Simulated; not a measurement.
**Al$_{2}$P (P-1)**

Method: DFT PBE, scalar-relativistic, plane waves, PAW.

Plane waves to 420 eV, a k mesh through Γ of 10×8×8 on the computed 6-atom cell and Gaussian smearing (0.10 eV); no spin polarisation.

The structure is relaxed at this level of theory with its symmetry kept, and needn't be the ground state of this composition.

```
Al P
1.0
     3.97236    0.00064    0.00503
     1.66548    5.47102    0.00016
     0.13023    2.79374    5.15276
Al P
4 2
Cartesian
  1.6998 3.7390 0.3572
  3.0889 2.6826 2.3725
  2.6792 5.5828 2.7854
  4.0682 4.5264 4.8007
  4.6985 5.7950 1.4113
  1.0695 2.4704 3.7467
```

```json
{
  "Space group": "P-1 (No. 2)",
  "Volume per atom": "18.67 Å³",
  "Formation energy from the elements' standard states (uncorrected)": "-0.151 eV/atom",
  "Kohn–Sham band gap": "none (metal)",
  "Density of states at the Fermi level": "0.8 states/eV per cell",
  "Orbital (Löwdin) character within 0.5 eV of the Fermi level": "Al 3p 52 %, Al 3s 20 %, P 3p 19 %, unprojected 4 %",
  "Bader charge by site (e)": "Al (2 in the cell) 0.95, Al (2 in the cell) 1.21, P (2 in the cell) -2.16"
}
```

The cell was found from a structure generator's guess, not taken from experiment. Löwdin shares on free-atom orbitals overweight diffuse shells.

Wall time of the runs with 6 atoms in the input, where recorded: PBE cell relaxation, 3 min; PBE single point, 3 min. They ran on one thread of Arm Neoverse V2. The times give a sense of scale, and aren't a controlled comparison. The hosts were shared, and the program was a development build.
